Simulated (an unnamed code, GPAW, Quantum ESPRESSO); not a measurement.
# Photoemission of a SiC sheet with a substitutional Fe in every 6 sites, part 6 of 10

Wanted: the XPS lines and the band structure of a SiC sheet with a substitutional Fe in every 6 sites.

unnamed code, Quantum ESPRESSO 7.5 and GPAW 26.7.0; DFT, PBE, plane-wave PAW, default files, scalar-relativistic (the session's first sound run).

So far. Step 4 (Bands, DOS and potential): The largest force component on a free atom is 0.029 eV/Å, so the atoms are at rest for these settings too. The work function differs by 0.06 eV from that of the relaxation's coarser mesh, a measure of the mesh error. At the Fermi level the DOS is 2.90 states/eV a cell, and on the broadened curves Fe 3d holds 49 % of the total there.

### Step 7. Projected DOS and spectra

Level of this step: DFT, PBE, plane waves, ultrasoft GBRV pseudopotentials, scalar-relativistic (Quantum ESPRESSO).

projwfc.x splits the states by atom and shell, which the spectra need, since each shell has its own cross section.

projwfc.in

```
&projwfc
  prefix = 'pes'
  outdir = './tmp'
  filpdos = 'pes'
  ngauss = 0
  degauss = 0.01102
  DeltaE = 0.05
  Emin = -31.83
  Emax = 10.17
/
```

Started as:

```
$ OMP_NUM_THREADS=1 mpirun -n 8 projwfc.x -in projwfc.in > projwfc.out
```

The log of the run:

```text
[banner, memory and clock lines left out]
Program PROJWFC v.7.5 starts

          URL

     ./tmp/pes.save/

     IMPORTANT: XC functional enforced from input :
     Exchange-correlation= PBE
                           (   1   4   3   4   0   0   0)
     Any further DFT definition will be discarded
     Please, verify this is what you really want

     Check: negative core charge=   -0.000007

     negative rho (up, down):  2.108E-03 1.361E-03

     Adding external electric field

     Computed dipole along edir(3) :
        Dipole                0.0912 Ry au,          0.2318 Debye
        Dipole field          0.0005 Ry au,

        Potential amp.       -0.0248 Ry
        Total length         26.5377 bohr

     Adding external electric field

     Computed dipole along edir(3) :
        Dipole                0.0912 Ry au,          0.2318 Debye
        Dipole field          0.0005 Ry au,

        Potential amp.       -0.0248 Ry
        Total length         26.5377 bohr

     Gaussian broadening (read from input): ngauss,degauss=   0    0.011020

     Calling projwave ....
     one sub-group per band group will be used

     linear algebra parallelized on   4 procs

  Problem Sizes
  natomwfc =           33
  nx       =           17
  nbnd     =           27
  nkstot   =          148
  npwx     =         1360
  nkb      =           78

     Atomic states used for projection
     (read from pseudopotential files):

     state #   1: atom   1 (Fe ), wfc  1 (l=0 m= 1)
     state #   2: atom   1 (Fe ), wfc  2 (l=1 m= 1)
     state #   3: atom   1 (Fe ), wfc  2 (l=1 m= 2)
     state #   4: atom   1 (Fe ), wfc  2 (l=1 m= 3)
     state #   5: atom   1 (Fe ), wfc  3 (l=2 m= 1)
     state #   6: atom   1 (Fe ), wfc  3 (l=2 m= 2)
     state #   7: atom   1 (Fe ), wfc  3 (l=2 m= 3)
     state #   8: atom   1 (Fe ), wfc  3 (l=2 m= 4)
     state #   9: atom   1 (Fe ), wfc  3 (l=2 m= 5)
     state #  10: atom   1 (Fe ), wfc  4 (l=0 m= 1)
     state #  11: atom   1 (Fe ), wfc  5 (l=1 m= 1)
     state #  12: atom   1 (Fe ), wfc  5 (l=1 m= 2)
     state #  13: atom   1 (Fe ), wfc  5 (l=1 m= 3)
     state #  14: atom   2 (Si ), wfc  1 (l=0 m= 1)
     state #  15: atom   2 (Si ), wfc  2 (l=1 m= 1)
     state #  16: atom   2 (Si ), wfc  2 (l=1 m= 2)
     state #  17: atom   2 (Si ), wfc  2 (l=1 m= 3)
     state #  18: atom   3 (C  ), wfc  1 (l=0 m= 1)
     state #  19: atom   3 (C  ), wfc  2 (l=1 m= 1)
     state #  20: atom   3 (C  ), wfc  2 (l=1 m= 2)
     state #  21: atom   3 (C  ), wfc  2 (l=1 m= 3)
     state #  22: atom   4 (C  ), wfc  1 (l=0 m= 1)
     state #  23: atom   4 (C  ), wfc  2 (l=1 m= 1)
     state #  24: atom   4 (C  ), wfc  2 (l=1 m= 2)
     state #  25: atom   4 (C  ), wfc  2 (l=1 m= 3)
     state #  26: atom   5 (Si ), wfc  1 (l=0 m= 1)
     state #  27: atom   5 (Si ), wfc  2 (l=1 m= 1)
     state #  28: atom   5 (Si ), wfc  2 (l=1 m= 2)
     state #  29: atom   5 (Si ), wfc  2 (l=1 m= 3)
     state #  30: atom   6 (C  ), wfc  1 (l=0 m= 1)
     state #  31: atom   6 (C  ), wfc  2 (l=1 m= 1)
     state #  32: atom   6 (C  ), wfc  2 (l=1 m= 2)
     state #  33: atom   6 (C  ), wfc  2 (l=1 m= 3)

 k =   0.0000000000  0.0000000000  0.0000000000
==== e(   1) =   -89.39882 eV ====
     psi = 0.970*[#   1]+0.007*[#  33]+0.005*[#  20]+0.005*[#  24]+0.002*[#  18]
          +0.002*[#  21]+0.002*[#  22]+0.002*[#  25]+0.002*[#  30]
    |psi|^2 = 1.000
==== e(   2) =   -55.69161 eV ====
     psi = 0.570*[#   4]+0.418*[#   3]+0.003*[#  20]+0.002*[#  33]+0.002*[#  18]
          +0.001*[#  30]
    |psi|^2 = 1.000
==== e(   3) =   -55.69103 eV ====
     psi = 0.570*[#   3]+0.418*[#   4]+0.003*[#  24]+0.002*[#  22]+0.002*[#  33]

    |psi|^2 = 1.000
==== e(   4) =   -55.08746 eV ====
     psi = 0.997*[#   2]
    |psi|^2 = 1.000
==== e(   5) =   -15.67099 eV ====
     psi = 0.184*[#  14]+0.184*[#  26]+0.164*[#  18]+0.164*[#  22]+0.164*[#  30]
          +0.083*[#  10]+0.013*[#  11]+0.009*[#  33]+0.007*[#  20]+0.007*[#  24]
          +0.006*[#   5]+0.002*[#  21]+0.002*[#  25]+0.002*[#   1]
    |psi|^2 = 0.993
==== e(   6) =   -12.51541 eV ====
     psi = 0.330*[#  18]+0.250*[#  22]+0.125*[#  29]+0.097*[#  17]+0.068*[#  12]
          +0.044*[#  16]+0.030*[#   9]+0.017*[#  28]+0.006*[#   6]+0.006*[#  30]
          +0.005*[#  20]+0.003*[#  21]+0.003*[#  25]+0.003*[#  24]+0.001*[#   3]
          +0.001*[#  32]
    |psi|^2 = 0.993
==== e(   7) =   -12.51482 eV ====
     psi = 0.385*[#  30]+0.141*[#  22]+0.125*[#  28]+0.097*[#  16]+0.068*[#  13]
          +0.060*[#  18]+0.044*[#  17]+0.030*[#   8]+0.017*[#  29]+0.010*[#  33]
          +0.006*[#   7]+0.004*[#  24]+0.003*[#  20]+0.001*[#   4]
    |psi|^2 = 0.993
==== e(   8) =    -9.78873 eV ====
     psi = 0.236*[#  14]+0.236*[#  26]+0.175*[#  32]+0.131*[#  21]+0.131*[#  25]
          +0.044*[#  20]+0.044*[#  24]
    |psi|^2 = 0.996
==== e(   9) =    -7.42837 eV ====
     psi = 0.217*[#  25]+0.149*[#  28]+0.145*[#  17]+0.123*[#  20]+0.106*[#  32]
          +0.061*[#  33]+0.044*[#  24]+0.043*[#  13]+0.029*[#  12]+0.026*[#   7]
          +0.018*[#   6]+0.011*[#  18]+0.007*[#  30]+0.004*[#  16]+0.003*[#   8]
          +0.002*[#   4]+0.002*[#   9]+0.001*[#   3]
    |psi|^2 = 0.993
==== e(  10) =    -7.42801 eV ====
     psi = 0.225*[#  21]+0.159*[#  32]+0.149*[#  29]+0.145*[#  16]+0.099*[#  24]
          +0.043*[#  12]+0.041*[#  33]+0.029*[#  13]+0.026*[#   6]+0.020*[#  20]
          +0.018*[#   7]+0.012*[#  22]+0.007*[#  25]+0.005*[#  30]+0.004*[#  17]
          +0.003*[#   9]+0.002*[#   3]+0.002*[#   8]+0.002*[#  18]+0.001*[#   4]

    |psi|^2 = 0.993
==== e(  11) =    -6.82146 eV ====
     psi = 0.117*[#  33]+0.116*[#  10]+0.101*[#   5]+0.088*[#  20]+0.088*[#  24]
          +0.065*[#  19]+0.065*[#  23]+0.065*[#  31]+0.054*[#  15]+0.054*[#  27]
          +0.038*[#  14]+0.038*[#  26]+0.029*[#  21]+0.029*[#  25]+0.011*[#  18]
          +0.011*[#  22]+0.011*[#  30]+0.011*[#   1]+0.001*[#  11]
    |psi|^2 = 0.992
==== e(  12) =    -5.69296 eV ====
     psi = 0.132*[#  15]+0.132*[#  27]+0.105*[#  31]+0.104*[#  23]+0.104*[#  19]
          +0.079*[#  33]+0.061*[#  11]+0.060*[#  20]+0.059*[#  24]+0.038*[#  10]
          +0.020*[#  21]+0.020*[#  25]+0.016*[#  14]+0.016*[#  26]+0.011*[#  18]
          +0.011*[#  22]+0.011*[#  30]+0.002*[#   2]+0.002*[#   1]+0.001*[#   5]

    |psi|^2 = 0.987
==== e(  13) =    -5.53192 eV ====
     psi = 0.369*[#   9]+0.146*[#  20]+0.124*[#   8]+0.093*[#  24]+0.051*[#  32]
          +0.050*[#  33]+0.049*[#  21]+0.027*[#  19]+0.022*[#   6]+0.015*[#  16]
          +0.013*[#  29]+0.008*[#   7]+0.007*[#  25]+0.006*[#  23]+0.006*[#  31]
          +0.002*[#  28]+0.001*[#   3]
    |psi|^2 = 0.992
==== e(  14) =    -5.53097 eV ====
[...]
+0.003*[#  30]+0.002*[#   3]
[...]
+0.002*[#  32]+0.001*[#   2]
[...]
+0.004*[#  16]+0.002*[#  13]
[...]
+0.002*[#   1]+0.001*[#  12]
[...]
+0.002*[#  29]
[...]
+0.002*[#   8]+0.001*[#  21]+0.001*[#  25]
[...]
+0.002*[#  28]
[...]
+0.002*[#  15]+0.002*[#  27]+0.001*[#  21]
[...]
+0.003*[#  30]+0.002*[#  16]+0.001*[#  14]+0.001*[#  26]
[...]
+0.002*[#  25]+0.002*[#  33]+0.001*[#  22]
[...]
+0.001*[#  28]
[...]
+0.002*[#  24]+0.001*[#  21]+0.001*[#  25]
[...]
+0.002*[#  31]
[...]
+0.007*[#  21]+0.005*[#   5]+0.001*[#   8]+0.001*[#  29]
[...]
k =  -0.0962250449  0.1666666667  0.0000000000
[...]
+0.001*[#  30]
[...]
psi = 0.997*[#   2]
[...]
+0.001*[#  32]
[...]
+0.002*[#   7]+0.001*[#  10]
[...]
+0.004*[#   6]+0.002*[#   7]+0.002*[#   8]+0.001*[#  33]
[...]
+0.003*[#  15]+0.003*[#  27]+0.002*[#  29]+0.001*[#  11]
[...]
+0.003*[#  28]+0.002*[#   3]
[...]
+0.001*[#   4]
[...]
+0.003*[#  28]+0.003*[#  12]+0.002*[#  13]+0.001*[#  17]
[...]
+0.002*[#  10]+0.002*[#  11]+0.002*[#  12]
[...]
+0.004*[#  30]+0.003*[#   1]+0.003*[#  12]+0.002*[#  13]
[...]
+0.002*[#  29]+0.002*[#  15]+0.002*[#  27]+0.001*[#  16]
[...]
+0.001*[#  25]+0.001*[#  29]
[...]
+0.005*[#  26]+0.004*[#  23]+0.002*[#  18]+0.002*[#  30]
[...]
+0.003*[#  16]+0.002*[#  32]
[...]
+0.002*[#  19]+0.002*[#  31]
[...]
+0.002*[#  28]+0.002*[#  17]+0.001*[#   8]
[...]
k =  -0.1443375673  0.2500000000  0.0000000000
[...]
psi = 0.997*[#   2]
[...]
+0.002*[#   6]+0.002*[#   7]
[...]
+0.002*[#   5]+0.001*[#   9]+0.001*[#  29]
[...]
+0.002*[#  27]+0.001*[#  11]+0.001*[#   7]
[...]
+0.001*[#   4]+0.001*[#   3]
[...]
+0.003*[#  17]+0.003*[#  28]+0.002*[#  13]
[...]
+0.001*[#  14]+0.001*[#  26]
[...]
+0.002*[#  33]+0.002*[#  11]+0.001*[#  28]
[...]
+0.001*[#  24]+0.001*[#  12]+0.001*[#  13]
[...]
k =  -0.1924500897  0.3333333333  0.0000000000
[...]
psi = 0.997*[#   2]
[...]
k =  -0.2405626122  0.4166666666  0.0000000000
[...]
psi = 0.997*[#   2]
[...]
k =   0.2886751346 -0.5000000000  0.0000000000
[...]
psi = 0.997*[#   2]
[...]
k =   0.0481125224  0.0833333333  0.0000000000
[...]
psi = 0.997*[#   2]
[...]
k =  -0.0000000000  0.1666666667  0.0000000000
[...]
psi = 0.997*[#   2]
[...]
k =  -0.0481125224  0.2500000000  0.0000000000
[...]
psi = 0.997*[#   2]
[...]
+0.001*[#  13]
[...]
+0.002*[#  12]
[...]
+0.001*[#  18]
[...]
+0.003*[#  21]+0.002*[#  17]+0.002*[#  25]
[...]
+0.020*[
[... cut ...]
 10]+0.018*[#   9]+0.014*[#   7]
[...]
+0.001*[#   4]+0.001*[#   5]+0.001*[#  30]
[...]
+0.001*[#  33]
[...]
+0.002*[#  32]+0.001*[#  31]+0.001*[#  29]
[...]
+0.004*[#  32]+0.004*[#  17]+0.003*[#   6]+0.002*[#  25]
[...]
+0.003*[#  29]+0.002*[#  25]
[...]
+0.003*[#  28]+0.003*[#  32]
[...]
+0.002*[#  20]+0.002*[#  33]+0.001*[#  13]+0.001*[#  12]
[...]
+0.001*[#  31]
[...]
k =   0.2886751346  0.3333333333  0.0000000000
[...]
+0.001*[#  30]
[...]
+0.001*[#  18]
[...]
+0.001*[#  25]
[...]
psi = 0.997*[#   2]
[...]
+0.002*[#   8]+0.002*[#   9]+0.001*[#   1]
[...]
+0.002*[#  11]+0.002*[#   5]+0.002*[#   7]+0.001*[#   1]
[...]
+0.001*[#  25]+0.001*[#  33]+0.001*[#   3]
[...]
+0.001*[#  12]+0.001*[#  23]+0.001*[#  27]
[...]
+0.004*[#  30]+0.002*[#   3]+0.002*[#  22]+0.001*[#  23]
[...]
+0.002*[#   1]+0.002*[#  14]+0.001*[#  22]
[...]
+0.001*[#  12]+0.001*[#  22]
[...]
+0.001*[#  15]+0.001*[#  19]
[...]
+0.002*[#  25]+0.001*[#  22]+0.001*[#  30]
[...]
+0.002*[#  32]+0.001*[#  30]
[...]
+0.003*[#  33]+0.002*[#  14]
    |psi|^2 = 0.964
==== e(  20) =    -0.95382 eV ====
     psi = 0.214*[#   6]+0.109*[#   9]+0.097*[#  12]+0.064*[#  20]+0.047*[#   8]
[...]
+0.006*[#  28]+0.004*[#  16]+0.001*[#  19]+0.001*[#  22]
    |psi|^2 = 0.967
==== e(  21) =    -0.54834 eV ====
     psi = 0.194*[#   7]+0.183*[#   8]+0.106*[#  13]+0.079*[#  33]+0.074*[#   6]
[...]
+0.003*[#  31]+0.002*[#  20]+0.002*[#  10]+0.002*[#  29]
    |psi|^2 = 0.983
==== e(  22) =     1.05127 eV ====
     psi = 0.247*[#  15]+0.245*[#  27]+0.156*[#  19]+0.085*[#  11]+0.043*[#  31]
[...]
|psi|^2 = 0.923
==== e(  23) =     1.76328 eV ====
     psi = 0.056*[#  13]+0.051*[#  26]+0.040*[#  22]+0.038*[#  14]+0.038*[#  30]
[...]
+0.004*[#   9]+0.004*[#  17]+0.004*[#  25]+0.002*[#  32]
    |psi|^2 = 0.547
==== e(  24) =     2.65927 eV ====
     psi = 0.189*[#  15]+0.162*[#  27]+0.131*[#  23]+0.123*[#  31]+0.112*[#  11]
[...]
+0.002*[#  29]+0.001*[#  25]
    |psi|^2 = 0.843
==== e(  25) =     2.92050 eV ====
     psi = 0.100*[#  11]+0.045*[#  27]+0.038*[#  14]+0.036*[#  23]+0.029*[#  26]
[...]
+0.012*[#  31]+0.011*[#  21]+0.010*[#  24]+0.007*[#  16]+0.007*[#  13]
          +0.006*[#   8]+0.006*[#  20]+0.006*[#  29]+0.005*[#  33]+0.004*[#  10]
          +0.004*[#  17]+0.002*[#  28]+0.002*[#  12]+0.002*[#  25]+0.002*[#   9]
          +0.002*[#   7]+0.001*[#  32]
    |psi|^2 = 0.434
==== e(  26) =     3.09669 eV ====
     psi = 0.131*[#  26]+0.109*[#  14]+0.098*[#  18]+0.052*[#  25]+0.042*[#  32]
          +0.041*[#  16]+0.039*[#  29]+0.021*[#   9]+0.019*[#  30]+0.018*[#  21]
          +0.017*[#   8]+0.011*[#  20]+0.011*[#  33]+0.011*[#  11]+0.006*[#  10]
          +0.006*[#   7]+0.005*[#  28]+0.005*[#  22]+0.004*[#  24]+0.004*[#  31]
          +0.002*[#  17]+0.002*[#  13]+0.001*[#  12]+0.001*[#  15]
    |psi|^2 = 0.659
==== e(  27) =     3.27463 eV ====
     psi = 0.064*[#  11]+0.014*[#  19]+0.011*[#  14]+0.006*[#  27]+0.005*[#  15]
          +0.005*[#  26]+0.004*[#   5]+0.004*[#  10]+0.004*[#  18]+0.004*[#  31]
          +0.003*[#  23]+0.003*[#  22]+0.002*[#  33]+0.002*[#  25]+0.002*[#  32]
          +0.002*[#  24]+0.001*[#   9]+0.001*[#  29]+0.001*[
```

This step gave:

```yaml
share_of_occupied_states_in_no_projected_shell: 0.0101 of the occupied states in the window
dos_at_the_fermi_level: 2.918 states/eV/cell
```

Maxima picked by a test of local sharpness, so broad peaks and shoulders can be missing; peaks within 0.45 eV of a curve's cut are left out. Valence peaks, by row, the first 40 of 44 rows:

```
photon energy (eV)  binding energy (eV)  height (% of the maximum within 13 eV)  main shell  its share (%)
              21.2                  7.4                                   23.58        C 2p          91.04
              21.2                  6.2                                   33.71        C 2p          87.23
              21.2                 4.25                                   59.23        C 2p          86.88
              21.2                 3.35                                     100        C 2p          86.36
              21.2                  2.1                                   66.92        C 2p          83.46
              21.2               0.9002                                   20.91       Fe 3d          71.05
              21.2               0.3002                                   41.82       Fe 3d          62.59
                60                   13                                   6.947        C 2s          64.95
                60                11.05                                    12.9        C 2s          71.66
                60                  7.4                                   10.55        C 2p           54.5
                60                  6.2                                   19.82       Fe 3d          43.67
                60                  3.4                                   69.19       Fe 3d          62.15
                60                  2.1                                   53.55       Fe 3d          70.74
                60               0.9502                                   56.41       Fe 3d          95.45
                60               0.3002                                     100       Fe 3d          93.73
              1254                13.05                                   22.98        C 2s          48.05
              1254                 12.1                                   21.59        C 2s          55.79
              1254                11.05                                    31.3        C 2s          72.32
              1254                 7.45                                   19.17       Si 3s          63.93
              1254                  6.2                                   22.33       Fe 3d          37.14
              1254                  3.4                                   53.38       Fe 3d          77.18
              1254                 2.15                                   40.96       Fe 3d          88.53
              1254               0.9502                                   56.87       Fe 3d          90.71
              1254               0.3002                                     100       Fe 3d          89.81
              1487                13.05                                   27.21        C 2s          46.22
              1487                 12.1                                   25.19        C 2s          54.45
              1487                11.05                                   35.69        C 2s          72.22
              1487                 7.45                                    22.8       Si 3s          66.95
              1487                  6.2                                   24.66       Fe 3d          32.95
              1487                  3.4                                   53.91       Fe 3d          74.89
              1487                 2.15                                   40.73       Fe 3d          87.24
              1487               0.9502                                   56.84       Fe 3d          88.95
              1487               0.3002                                     100       Fe 3d          88.01
              9252                13.15                                   103.2       Si 3s          62.16
              9252                 12.2                                   84.98       Si 3s          53.29
              9252                 11.1                                   96.96        C 2s          61.62
              9252                 7.45                                   95.81       Si 3s          83.05
              9252                  6.2                                   69.72       Si 3s          55.04
              9252                 4.35                                   61.79       Fe 4s          47.08
              9252                 3.75                                   52.57       Si 3s          31.26
```

Spectra as before, but with a recipe of its own (widths, and in some runs the light), which changes peak heights and what is resolved: Gaussian 0.1 eV, Lorentzian 0.05 eV plus 0.05 times the binding energy, unpolarised light, analyser at 60°, emission 0° from the normal, Fermi edge at 20 K; some photon energies differ too.

(Continued in part 7 of 10.)

[Logs are printed without paths, hosts, clocks, repeated set-up lines and the standing remarks that a program may print on its own settings, such as how far it seeks lower states.]

[Hosts, paths, dates, database ids (printed as entryN), source tags and the programs' standing remarks are cut or masked in the printed files.]

[Maps of the electrostatic potential energy from the unnamed code leave out the sawtooth potential of an applied field or a dipole correction, so their vacuum need not be flat; work functions include it.]
